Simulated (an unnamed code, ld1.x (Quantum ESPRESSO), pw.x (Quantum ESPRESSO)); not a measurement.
**What a changed setting does to a pw.x run (bcc Ca)**

Potential: norm-conserving RRKJ (Kleinman–Bylander form), ld1.x (Quantum ESPRESSO) 7.5, PBE; core [Ar], reference 3d0 4s2 4p0; waves: 4p (bound, empty): rc 3.05 bohr; 3d (bound, empty): rc 3.20 bohr; 4s (bound): rc 2.60 bohr; local part: the s channel; core correction: a·sin(br)/r model core inside 2.32 bohr; rho0 0.005.

The reference run (k-mesh 11³, cutoffs 50/200 Ry, Fermi–Dirac 0.01 Ry, mixing_beta 0.4, conv_thr 1e-9, no spin) gives 0.16 GPa at 42.182 Å³/atom, where all-electron LAPW gives 0.00 GPa. This run, with its own iteration cap, changes ecutwfc (ecutrho with it) to 3, a wrong or extreme entry chosen on purpose.

```
&control
  calculation='scf', prefix='x', pseudo_dir='./', outdir='./tmp', tstress=.true., disk_io='none'
/
&system
  ibrav=0, nat=1, ntyp=1, ecutwfc=3, ecutrho=12, nbnd=8,
  occupations='smearing', smearing='fd', degauss=0.01
/
&electrons
  conv_thr=1e-09, mixing_beta=0.4, electron_maxstep=70
/
ATOMIC_SPECIES
Ca 1.0 Ca.UPF
CELL_PARAMETERS angstrom
  -2.19291800 2.19291800 2.19291800
  2.19291800 -2.19291800 2.19291800
  2.19291800 2.19291800 -2.19291800
ATOMIC_POSITIONS crystal
Ca 0.0000 0.0000 0.0000
K_POINTS automatic
11 11 11 0 0 0
```

```bash
pw.x < Ca.scf.in > Ca.scf.out
```

Question: How does the run end?

Answer: It converges in 5 iterations; the free energy moves by +1.12 eV/atom and the pressure by +5.53 GPa. The result is not a property of the crystal.

```
Message from routine setup:
     using ibrav=0 with symmetry is DISCOURAGED, use correct ibrav instead
     lattice parameter (alat)  =       7.1776  a.u.
     unit-cell volume          =     284.6582 (a.u.)^3
     number of electrons       =         2.00
     number of Kohn-Sham states=            8
     kinetic-energy cutoff     =       3.0000  Ry
     charge density cutoff     =      12.0000  Ry
     scf convergence threshold =      1.0E-09
     Exchange-correlation= PBE
     number of k points=    56  Fermi-Dirac smearing, width (Ry)=  0.0100
     iteration #  1     ecut=     3.00 Ry     beta= 0.40
     total energy              =      -2.50755702 Ry
     estimated scf accuracy    <       0.00312429 Ry
     iteration #  2     ecut=     3.00 Ry     beta= 0.40
     total energy              =      -2.50739435 Ry
     estimated scf accuracy    <       0.00109663 Ry
     iteration #  3     ecut=     3.00 Ry     beta= 0.40
     total energy              =      -2.50740486 Ry
     estimated scf accuracy    <       0.00000011 Ry
     iteration #  4     ecut=     3.00 Ry     beta= 0.40
     total energy              =      -2.50740488 Ry
     estimated scf accuracy    <       0.00000005 Ry
     iteration #  5     ecut=     3.00 Ry     beta= 0.40
     the Fermi energy is     3.1090 ev
!    total energy              =      -2.50740488 Ry
     estimated scf accuracy    <          2.9E-10 Ry
     smearing contrib. (-TS)   =      -0.00336682 Ry
     The total energy is F=E-TS. E is the sum of the following terms:
     one-electron contribution =       1.18619636 Ry
     hartree contribution      =       0.00885802 Ry
     xc contribution           =      -1.94271170 Ry
     ewald contribution        =      -1.75638075 Ry
     convergence has been achieved in   5 iterations
          total   stress  (Ry/bohr**3)                   (kbar)     P=       56.88
     Message from routine punch:
     Nothing written, as per user request (disk_io='none')
```

The run took about 0.2 s on one core of a shared host (Neoverse-V2, 96 threads, 742 GiB, load 42).
